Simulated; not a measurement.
Put RbSb2 in C222 (No. 21): Rb on 2c; Sb on 4k. The cell of RbSb2 is invented: Rb between sheets of the Te type, stage 1 (host Sb; sites filled 1 of 2). A sheet's type names the database crystal that the layer was cut from.

These are results of DFT PBE, scalar-relativistic, plane waves, PAW, not measurements. Cutoff 420 eV, Γ-centred mesh, Gaussian smearing, no spin polarisation.

Energies over the elements count from the elements' standard structures at the same level, with no fitted energy shifts.

**Question.** Give the relaxed lattice parameters and positions.

**Answer.**

Space group C222 (No. 21). a = 4.357 Å, b = 12.769 Å, c = 4.777 Å, α = 90.00°, β = 90.00°, γ = 90.00°
| atom | site | symmetry | x | y | z |
| --- | --- | --- | --- | --- | --- |
| Rb | 2c | 222 | 0.5000 | 0.0000 | 0.5000 |
| Sb | 4k | ..2 | 0.7500 | 0.7500 | 0.8070 |

Around Rb lie 4 Sb at 3.68 Å; around Sb lie 2 Sb at 2.85 Å, 2 Sb at 3.65 Å and 2 Rb at 3.68 Å. Another local minimum with the same sites may exist.

**Question.** Where does its energy lie, and is it a metal?

**Answer.** The formation energy is −0.18 eV/atom and the gap on the 12×12×10 mesh of the 3-atom cell is 0 eV (a metal).

The last run used Gaussian smearing of 0.10 eV. Spin–orbit coupling, which can matter for Sb, is left out. A structure relaxed within its symmetry needn't be a true minimum. Another cell of RbSb2 relaxed alike, in P4/mmm, lies 25 meV/atom lower, so this cell isn't the stable form at this level.

Wall time of the runs with 3 atoms in the input, where recorded: PBE single point, 5.7 s; PBE cell relaxation (3 runs), 42 s to 7.1 min each. They ran on one thread of Intel Xeon at 2.7 GHz. Launch command: `dft run input.yaml --threads 1 --pin off --max-ram 2560MiB --backend cpu --events-out ev --progress --plain --runs-dir out`. Each time covers all that its run computed. The machines were shared with other jobs. The program was a development build.
